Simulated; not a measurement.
Level of theory: DFT, PBEsol, scalar-relativistic, no spin polarisation; plane waves to 420 eV with PAW datasets, 10×10×8 k-mesh, Gaussian smearing of 0.05 eV. The datasets are the program's generated set soft_2.

The calculation on XCu2, where X is one element, gave:

```
Space group                                           : P6/mmm (No. 191)
Conventional cell                                     : a = 4.250 Å, b = 4.250 Å, c = 3.809 Å, α = 90.00°, β = 90.00°, γ = 120.00°
Volume                                                : 19.86 Å³/atom
Band gap                                              : zero (metallic)
Density of states at the Fermi level                  : 0.60 states/(eV·atom)
f electrons (orthogonalised atomic orbitals)          : X 0.20
Formation energy from the elements (0 K, uncorrected) : -0.17 eV/atom
Bulk modulus (Birch–Murnaghan)                        : 74 GPa
```

Sites: X on 1a, Cu on 2d.

**Question.** Which element is X?
A. Ce
B. La
C. Cs
D. Ba

**Answer.** B. X is La, so the compound is LaCu2.

The start was a prototype's sites filled with these elements; the Crystallography Open Database holds the compound in this structure.

The equation of state has an unusual shape (B0′ outside 2.8 to 7.5), so B0 is less sure. For elements this heavy, spin–orbit coupling would shift levels and gaps; it isn't included here. The relaxed cell is 5 % smaller in volume than the cell of this structure in the Crystallography Open Database (20.81 Å³/atom, 1977).

Wall time of the runs with 3 atoms in the input, where recorded: PBEsol fixed-volume relaxation (4 runs), 10 to 17 s each; PBEsol single point, 15 s. They ran on 4 threads (processor not recorded). The times give a sense of scale, and aren't a controlled comparison. The program was a development build.
